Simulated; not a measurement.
## Structure search for Zr3TiN4

Method: DFT PBE, scalar-relativistic, plane waves, PAW. Settings: cutoff 420 eV, Γ-centred meshes spaced at most about 0.3 Å⁻¹, and about 0.25 Å⁻¹ or finer for metals (2π included), Gaussian smearing. No spin polarisation.

Energies over the elements count from the elements' standard structures at the same level (N₂ as a molecule), with no fitted energy shifts.

These are static total energies at zero pressure. Only the structures computed here compete, so a lower one can exist. For metals, differences of a few meV/atom aren't resolved.

Invented guesses were relaxed alike, and ends that match in structure were merged. ΔE counts from the first row. Coordination counts N atoms around Ti and Zr (those within 1.25 times the shortest such distance or 1.15 times the sum of covalent radii). The ends were matched against large subsets of the Crystallography Open Database and the Materials Project, so a missing match doesn't prove that a structure is unreported.

| # | reached from | type and space group | atoms | Å³/atom | coordination | ΔE (meV/atom) | gap on mesh (eV) | in databases | checks |
| --- | --- | --- | --- | --- | --- | --- | --- | --- | --- |
| 1 | Zr and Ti ordered on rock salt sites | Cmmm (No. 65) | 8 | 11.5 | Zr 6, Ti 6 | 0 | 0.00 | no match | - |
| 2 | Zr and Ti ordered on rock salt sites | P4/mmm (No. 123) | 8 | 11.6 | Zr 6, Ti 6 | 3 | 0.00 | no match | - |
| 3 | Zr and Ti ordered on rock salt sites | Pm-3m (No. 221) | 8 | 11.6 | Zr 6, Ti 6 | 11 | 0.00 | no match | no imaginary mode on a 2×2×2 q mesh |

The first two are tied within the noise. The first: Space group Cmmm (No. 65), orthorhombic, a = 6.385 Å, b = 9.033 Å, c = 3.201 Å. Zr on a site of symmetry 2/m has 6 N at 2.26 Å, 8 Zr at 3.19–3.20 Å and 4 Ti at 3.20 Å; Zr on a site of symmetry mmm is surrounded by 6 N at 2.30–2.31 Å, 2 Ti at 3.19 Å and 10 Zr at 3.20 Å; Ti has 6 N at 2.21–2.22 Å, 10 Zr at 3.19–3.20 Å and 2 Ti at 3.20 Å; N on a site of symmetry 2mm is surrounded by 2 Ti at 2.22 Å and 4 Zr at 2.26–2.31 Å; N on a site of symmetry m2m has 1 Ti at 2.21 Å and 5 Zr at 2.26–2.30 Å. Its energy over the elements is −1.69 eV/atom. It lies below the elements, which doesn't yet make it stable against other compounds or structures. An observed structure of this formula, if there is one, may be missing.

```yaml
crystal:
  lattice:
    - [3.19253, -4.51659, 0.00000]
    - [3.19253, 4.51659, 0.00000]
    - [0.00000, 0.00000, 3.20119]
  atoms:
    - { symbol: Zr, position: [0.50000, 0.00000, 0.00000] }
    - { symbol: Zr, position: [0.50000, 0.50000, 0.50000] }
    - { symbol: Zr, position: [0.00000, 0.50000, 0.00000] }
    - { symbol: Ti, position: [0.00000, 0.00000, 0.50000] }
    - { symbol: N, position: [0.76006, 0.76006, 0.00000] }
    - { symbol: N, position: [0.75514, 0.24486, 0.50000] }
    - { symbol: N, position: [0.24486, 0.75514, 0.50000] }
    - { symbol: N, position: [0.23994, 0.23994, 0.00000] }
```

The second: Space group P4/mmm (No. 123), tetragonal, a = 3.204 Å, c = 9.033 Å. Around Zr on a site of symmetry 4mm lie 6 N at 2.18–2.33 Å, 4 Ti at 3.15 Å and 8 Zr at 3.20–3.25 Å; Zr on a site of symmetry 4/mmm has 6 N at 2.27–2.32 Å and 12 Zr at 3.20–3.25 Å; Ti has 6 N at 2.19–2.27 Å and 8 Zr at 3.15 Å; N on a site of symmetry 4/mmm has 2 Zr at 2.18 Å and 4 Ti at 2.27 Å; 2 more sites not described. Counting N atoms around Ti and Zr, the first and the second both have Zr 6, Ti 6. Shaken at random and relaxed again, row 3 came back. Cells without such a test can be saddle points.

```
Zr Ti N
1.0
     3.20393    0.00000    0.00000
     0.00000    3.20393    0.00000
     0.00000    0.00000    9.03306
Zr Ti N
3 1 4
Direct
  0.00000 0.00000 0.74163
  0.00000 0.00000 0.25837
  0.50000 0.50000 0.00000
  0.50000 0.50000 0.50000
  0.00000 0.00000 0.50000
  0.50000 0.50000 0.25725
  0.00000 0.00000 0.00000
  0.50000 0.50000 0.74275
```
